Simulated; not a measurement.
A crystal relaxed with r2SCAN+rVV10 in a PAW code has space group R3m:H (No. 160) and a = 4.127 Å, c = 21.726 Å.

```json
{"atom": "Cd", "site": "3a", "x": "0.6667", "y": "0.3333", "z": "0.3333"}
{"atom": "Xx", "site": "3a", "x": "0.3333", "y": "0.6667", "z": "0.2466"}
{"atom": "Xx", "site": "3a", "x": "0.6667", "y": "0.3333", "z": "0.0868"}
```

With r2SCAN the valence top lies at T and the conduction bottom at k = (-0.151, -0.151, 0.380), 2.10 eV higher; the smallest vertical gap, at Γ, is 2.38 eV. LDA gives an indirect gap of 1.48 eV, from T to Γ; the least direct gap is 1.62 eV at Γ. Meshes: r2SCAN 8×8×8, LDA 8×8×8.

Question: Which element is Xx?
A. I
B. Cl
C. H
D. F

Answer: A. Xx is I: CdI2 built on the 3R-MoS2 prototype. Cd has 6 I at 3.04 Å; I has 3 Cd at 3.04 Å.

Simulation only: spin-unpolarised, and no claim that this is the phase found in nature.

No spin-orbit coupling is included; it can move band edges with weight on the heavy atoms by tenths of an eV.

Where an edge lies off the special points, it is a point of the mesh or the k point where a search put PBE's edge or least direct gap, reused for the other functionals, whose own edges may lie a little apart.

Coordinates of k points refer to the reciprocal vectors of the primitive cell of the runs.

Run times: 5 timed runs behind this (inputs of 3 atoms) needed 20 s to 3.1 min of wall time each (median 55 s), on 2 threads of Arm Neoverse N1. Of these: LDA single point, 20 s; PBE band structure, 29 s; r2SCAN single point, 55 s; r2SCAN+rVV10 relaxation, 3.1 min. The times give a sense of scale, and aren't a controlled comparison. The hosts were shared with other jobs. The program was a development build.
